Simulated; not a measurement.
The calculation used an electronic-structure code, DFT PBE, scalar-relativistic, plane waves, PAW, and for the lanthanide a 4f-in-core norm-conserving potential. All cells share a 660 eV cutoff and Γ-centred k meshes spaced at most about 0.3 Å⁻¹ (about 0.25 or finer for metals, 2π included). No spin polarisation in the final relaxations.

All energies are static (0 K, no zero-point motion). All come from trial cells, and lower structures may exist.

Problem. Order these relaxed structures of NdTe2 by energy, lowest first, with the energy over the lowest of them.
A.

Space group Fd-3m:1 (No. 227). a = 9.070 Å, b = 9.070 Å, c = 9.070 Å, α = 90.00°, β = 90.00°, γ = 90.00°
| atom | site | symmetry | x | y | z |
| --- | --- | --- | --- | --- | --- |
| Nd | 8b | -43m | 0.0000 | 0.0000 | 0.5000 |
| Te | 16c | .-3m | 0.1250 | 0.1250 | 0.1250 |

B.

Space group P4_2/mnm (No. 136). a = 7.462 Å, b = 7.462 Å, c = 4.578 Å, α = 90.00°, β = 90.00°, γ = 90.00°
```tsv
atom	site	symmetry	x	y	z
Nd	2a	m.mm	0.0000	0.0000	0.0000
Te	4f	m.2m	0.2958	0.2958	0.0000
```

C.

Space group Fm-3m (No. 225). a = 7.570 Å, b = 7.570 Å, c = 7.570 Å, α = 90.00°, β = 90.00°, γ = 90.00°
```csv
atom,site,symmetry,x,y,z
Nd,4a,m-3m,0.0000,0.0000,0.0000
Te,8c,-43m,0.2500,0.7500,0.7500
```

Solution. C (0 meV/atom), B (134 meV/atom), A (895 meV/atom). Forms: C fluorite type, Fm-3m; B rutile type, P4_2/mnm; A cubic Laves (C15) type, Fd-3m. Counting Te atoms around Nd (those within 1.25 times the shortest such distance or 1.15 times the sum of covalent radii, 1.27 where that leaves under three): C has Nd 8; B has Nd 6; A has Nd 12.

Spin–orbit coupling, which can matter for Te, is left out. In Fm-3m an odd number of valence electrons (the lanthanide is held trivalent, its 4f shell in the core) allows no gap without spin; another valence of the lanthanide, a larger cell or a magnetic state could open one. Cells relaxed within their symmetry can be saddle points. The part of the Crystallography Open Database at hand lists NdTe2 in space group No. 129, which no cell shown has. Some structure types and database cells were kept out of the candidates from the start, so a known form may be missing.

The lanthanide is trivalent by construction, without f bands, f moments or other valences.

Cost: 3 of the runs behind this (PBE cell relaxation; inputs of 3 to 6 atoms) needed 46 s to 5.8 min of wall time each, on one thread of Arm Neoverse V1. Launch command: `dft run input.yaml --threads 1 --pin off --max-ram 2560MiB --backend cpu --events-out ev --progress --plain --runs-dir out`. The hosts were shared, and the program was a development build.
